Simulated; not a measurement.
Input

```yaml
crystal:
  lattice:
    - [2.6939935335, 0.0, 0.0]
    - [0.0, 2.6939935335, 0.0]
    - [0.0, 0.0, 2.6939935335]
  atoms:
    - { symbol: Au, position: [0.0, 0.0, 0.0] }
hamiltonian:
  xc: revpbe
  pseudopotentials:
    kind: paw
    paw:
      Au: "pseudopotentials/Au.paw"
basis:
  ecutwfc: 420
  fft_grid_basis: typed
kpoints:
  mp_grid: { grid: [13, 13, 13], shift: [0, 0, 0] }
magnetization:
  spin_polarized: false
scf:
  occupations: { method: fermi_dirac, width: 0.1 }
  lower_state_search: "off"
output:
  stress: true
  write_density: true
  write_potential: true
  elf: true
  volumetric_format: npy
```

Output

```
Engine: dft, aarch64-unknown-linux-gnu
Pseudopotentials: kind: paw
Pseudopotential: Au, paw, valence charge 19, recommended cutoff 420 eV (normal) 
Functional definition: revPBE
  parameter kappa = 1.245
  parameter beta = 0.06672455060314922
  exchange = pbe_x(kappa = kappa, mu = beta*pi^2/3)
  correlation = pbe_c(beta = beta)
Crystal: 1 atoms, lattice volume = 19.552 Å³
Basis set: ecut = 420 eV, 389 PW (Γ)
Bands: 14, of which v1, the nominal top of the filled ones, is band 10 counted from 1 (9 counted from 0)
Symmetry: 48 space group operations
Space group: Pm-3m (ITA 221), of the structure as read, at distance tolerance 2.7e-5 Å
k-points: 84 of 2197
Non-local potential: Au, projectors of the file, l = 0: 3, l = 1: 2, l = 2: 2, l = 3: 1
PAW form: soft (Blöchl's): semilocal exchange-correlation on the pseudo side does not see the compensation charge
PAW frozen core: Au, regenerated for the run's functional, and the local potential with it (the file was generated under x = pbe(κ = 0.804, μ = 0.2195149727645171), c = pbe(β = 0.06672455060314922))
PAW one-centre angular grid: Au, 590 points (default); XC on 64 Gauss nodes
Initial density: superposition of atomic densities (neutral atoms: chi_scale 0, normalization atom), corrected by the library's trained network
Initial wavefunctions: pseudopotential atomic-orbital guess
Functional: x = revpbe(κ = 1.245, μ = 0.2195149727645171), c = pbe(β = 0.06672455060314922)
SCF iter   1: F=—  HF=-13159.185795 eV  |F-HF|=—  |Δ(HF+E_count)|=         —  Δρ=6.87e-3  dr2=8.32e-3  ethr=1.77e-3  ⟨swp⟩=4.9  Hψ=6041  notcnv=0
SCF iter   2: F=—  HF=-13159.184266 eV  |F-HF|=—  |Δ(HF+E_count)|=   1.53e-3  Δρ=2.54e-3  dr2=9.10e-4  ethr=4.38e-5  ⟨swp⟩=2.7  Hψ=2450  notcnv=0
SCF iter   3: F=—  HF=-13159.184039 eV  |F-HF|=—  |Δ(HF+E_count)|=   2.27e-4  Δρ=1.00e-3  dr2=4.46e-5  ethr=4.79e-6  ⟨swp⟩=2.2  Hψ=1645  notcnv=0
SCF iter   4: F=—  HF=-13159.184078 eV  |F-HF|=—  |Δ(HF+E_count)|=   3.85e-5  Δρ=5.16e-5  dr2=4.48e-7  ethr=2.35e-7  ⟨swp⟩=2.0  Hψ=1762  notcnv=0
iter 5 did not close the SCF: its close was put off for the readings that it lacked (scf_convergence_deferred on its scf_iter line)
SCF iter   5: F=-13159.184078 eV  HF=-13159.184078 eV  |F-HF|=2.24e-9  |Δ(HF+E_count)|=   5.39e-7  Δρ=1.21e-5  dr2=1.06e-8  ethr=2.36e-9  ⟨swp⟩=2.0  Hψ=1599  notcnv=0
SCF iter   6: F=-13159.184078 eV  HF=-13159.184078 eV  |F-HF|=1.11e-10  |Δ(HF+E_count)|=   5.68e-9  Δρ=1.69e-6  dr2=1.29e-10  ethr=5.59e-11  ⟨swp⟩=5.6  Hψ=6177  notcnv=0
SCF 1 converged in 6 iterations: F = -13159.184078 eV  dr2 = 1.29e-10
SCF converged after 6 iterations
Free energy (F): -13159.184078 eV
Harris-Foulkes:  -13159.184078 eV  (|F-HF|=1.11e-10)
Internal energy: -13159.173183 eV  (E = F + TS)
E sigma→0 (E₀):  -13159.178631 eV
Entropy (-TS):   -0.010895 eV (-10.895 meV/atom)
Fermi energy:    16.835668 eV
--- Per-component energies (eV) ---
  E_band       = -266.418519
  E_kinetic    = 605.709924
  E_local      = -2002.589900  (includes V_loc(G=0)·N_el)
  E_nonlocal   = 73.306406
  E_hartree    = 846.889043
  E_xc         = -228.302238
  E_vxc        = -275.277407  (∫ρ·V_xc dr)
  E_paw        = -9716.759558  (= ΣΔE_a)
  E_vpaw       = -361.346954  (= ΣTr[D̂ρ^β])
  E_aug_tail   = 0.001431  (compensation charges beyond the density's cutoff)
  E_ewald      = -2737.394116
  E_core_change = -0.034176  (= ΣΔE_core)
  E_smearing   = -0.010895  (= −TS)
  E_closure    = -0.000000  (closes the sum)
  Σ components = -13159.184078   (vs F -13159.184078, Δ=0.00e0)
--- Stress (GPa, compression-positive) ---
        9.989244      -0.000000       0.000000
        0.000000       9.989244       0.000000
        0.000000       0.000000       9.989244
  P = ⅓ Tr σ = 9.9892 GPa (99.892 kbar)
--- Band table (eV; the first three rows and the last of 84) ---
  k-point 0: bands = ["-87.9771", "-39.3305", "-39.3305", "-39.3305", "8.6612", "10.8627", "10.8627", "15.4542", "15.4542", "15.4542", "31.1020", "31.1020", "31.1020", "36.2018"]
  k-point 1: bands = ["-87.9764", "-39.3453", "-39.3293", "-39.3293", "8.8122", "10.8864", "10.9855", "15.3481", "15.3481", "15.4627", "29.9289", "31.3528", "31.3528", "36.8265"]
  k-point 2: bands = ["-87.9746", "-39.3864", "-39.3261", "-39.3261", "9.2181", "10.9530", "11.3794", "15.0661", "15.0661", "15.4863", "27.7286", "32.0579", "32.0579", "36.8260"]
  k-point 83: bands = ["-87.9432", "-39.5339", "-39.5337", "-39.5337", "11.6470", "11.6862", "11.6862", "16.6649", "16.6649", "24.6637", "25.7881", "25.7881", "27.0740", "30.8356"]
```

The revPBE equation of state behind this took 1 s of wall time on 2 threads of Arm Neoverse V2. The host was shared with other jobs. The program was a development build.
